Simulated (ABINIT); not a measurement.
The system is CuO.

```
Cu O
1.0
     3.42205    0.00000    0.00000
     0.00000    3.42205    0.00000
     0.00000    0.00000    4.26046
Cu O
2 2
Direct
  0.00000 0.50000 0.00000
  0.50000 0.00000 0.50000
  0.00000 0.00000 0.25000
  0.00000 0.00000 0.75000
```

Measurements of this composition are mostly on another form, of space group No. 15.

```yaml
Program: ABINIT 10.8.3 (patched build)
Task: single point
Functional: PBE
Potentials_or_basis: JTH PAW PBE v2.0
Cutoff: 707 eV
k_mesh: 8 × 8 × 6
Occupations: fermi-dirac, width 0.05 eV
Spin: no spin polarisation
```

On this cell: pressure -3.0 GPa; largest force under 0.003 eV/Å; band gap on the k mesh none (metal or under the smearing width).

The same run follows on a disturbed copy (atoms moved at random, drawn with an rms of 0.05 Å):

```
Cu O
1.0
     3.42205    0.00000    0.00000
     0.00000    3.42205    0.00000
     0.00000    0.00000    4.26046
Cu O
2 2
Direct
  0.00418 0.49336 0.98239
  0.50524 0.99072 0.50765
  0.99230 0.99619 0.25335
  0.99293 0.99792 0.74435
```

What does the disturbed cell give?

The energy (extrapolated to zero smearing) moves by +14.3 meV/atom; pressure -2.6 GPa; largest force 0.718 eV/Å; band gap on the k mesh none (metal or under the smearing width).

Forces in eV/Å, atoms in the order of the input:
```
Cu  -0.174  0.139  0.612
Cu  -0.506  0.090 -0.446
O    0.312 -0.100 -0.639
O    0.369 -0.129  0.473
```

Stress tensor (GPa, compression positive):
```
-14.14   0.05   0.25
  0.05 -14.72   0.16
  0.25   0.16  21.10
```

Caveats: the run has no spin polarisation; semilocal functionals often make such compounds metallic where correlation or magnetic order opens a gap, which also shifts bond lengths.

Cost: of two timed runs behind this (PBE single point; inputs of 4 atoms), the shorter took 31 s of wall time and the longer 1.8 min, on 4 MPI ranks of Intel Xeon 6975P-C (Granite Rapids). Launch command: `mpirun --bind-to none -np 4 abinit run.abi > log 2>&1`. The hosts were shared with other jobs.
